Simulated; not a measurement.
# Energy ranking of Mg3TiCu4 structures

Level of theory: DFT PBE, scalar-relativistic, plane waves, PAW. Settings: cutoff 420 eV, Γ-centred meshes spaced at most about 0.3 Å⁻¹, and about 0.25 Å⁻¹ or finer for metals (2π included), Gaussian smearing. Spin is collinear in cells that carry moments; the others ran without spin or lost their moments.

Formation energies are uncorrected and refer to the elements' standard structures at the same level.

Temperature and zero-point effects are left out. Larger cells and other orderings weren't all tried, so the list isn't exhaustive. Another magnetic order may lie lower.

Invented guesses were relaxed alike, and ends that match in structure, energy and magnetic state were merged. ΔE counts from the first row. Coordination counts all near atoms (those within 1.25 times the shortest distance at each site; a plus sign parts nearer from farther groups; a slash parts the counts of unlike sites).

| # | reached from | type and space group | atoms | Å³/atom | coordination | ΔE (meV/atom) | gap on mesh (eV) | moments |
| --- | --- | --- | --- | --- | --- | --- | --- | --- |
| 1 | random cell | P4/mmm (No. 123) | 8 | 15.5 | Mg 14/8+6, Ti 8+6, Cu 12 | 0 | 0.00 | none |
| 2 | random cell | Im-3m (No. 229) | 8 | 15.4 | Mg 8+6, Ti 8+6, Cu 8+6 | 62 | 0.00 | parallel, 1.0 μB |
| 3 | AlNi4As3 type (P-6m2) | P-6m2 (No. 187) | 8 | 17.8 | Mg 6, Ti 6+6, Cu 2+6 | 229 | 0.00 | parallel, 0.6 μB |

The lowest: Space group P4/mmm (No. 123), tetragonal, a = 6.339 Å, c = 3.086 Å. Mg on a site of symmetry 4/mmm is surrounded by 8 Cu at 2.83 Å and 6 Mg at 3.09–3.17 Å; Mg on a site of symmetry mmm has 8 Cu at 2.72 Å, 4 Mg at 3.09–3.17 Å and 2 Ti at 3.17 Å; around Ti lie 8 Cu at 2.62 Å, 2 Ti at 3.09 Å and 4 Mg at 3.17 Å; around Cu lie 2 Ti at 2.62 Å, 6 Mg at 2.72–2.83 Å, 4 Cu at 2.99–3.09 Å and 2 Cu at 3.35 Å. Its energy over the elements is −0.09 eV/atom. A negative formation energy is needed for stability but isn't enough: competing phases decide. An observed structure of this formula, if there is one, may be missing.

```cif
data_structure
_symmetry_space_group_name_H-M 'P4/mmm'
_symmetry_Int_Tables_number 123
_cell_length_a 6.3389
_cell_length_b 6.3389
_cell_length_c 3.0862
_cell_angle_alpha 90.000
_cell_angle_beta 90.000
_cell_angle_gamma 90.000
_cell_volume 124.01
loop_
_atom_site_label
_atom_site_type_symbol
_atom_site_symmetry_multiplicity
_atom_site_Wyckoff_symbol
_atom_site_fract_x
_atom_site_fract_y
_atom_site_fract_z
_atom_site_occupancy
Mg1 Mg 1 b 0.00000 0.00000 0.50000 1
Mg2 Mg 2 e 0.50000 0.00000 0.50000 1
Ti1 Ti 1 d 0.50000 0.50000 0.50000 1
Cu1 Cu 4 j 0.73589 0.73589 0.00000 1
```

The second: Space group Im-3m (No. 229), cubic, a = 6.275 Å. Around Mg lie 8 Cu at 2.72 Å, 2 Ti at 3.14 Å and 4 Mg at 3.14 Å; Ti is surrounded by 8 Cu at 2.72 Å and 6 Mg at 3.14 Å; Cu is surrounded by 2 Ti at 2.72 Å, 6 Mg at 2.72 Å and 6 Cu at 3.14 Å. Counting all near atoms, the first has Mg 14/8+6, Ti 8+6, Cu 12 and the second has Mg 8+6, Ti 8+6, Cu 8+6. Cells relaxed within their symmetry can be saddle points.

```xyz
8
Lattice="-3.1377 3.1377 3.1377 3.1377 -3.1377 3.1377 3.1377 3.1377 -3.1377" Properties=species:S:1:pos:R:3 pbc="T T T"
Mg    3.1377    0.0000    0.0000
Mg    0.0000    3.1377    0.0000
Mg    0.0000    0.0000    3.1377
Ti    0.0000    0.0000    0.0000
Cu    1.5689    1.5689    1.5689
Cu    1.5689    1.5689   -1.5689
Cu    1.5689   -1.5689    1.5689
Cu   -1.5689    1.5689    1.5689
```

Some candidate types were left out of the draw beforehand, so a known form may be missing.
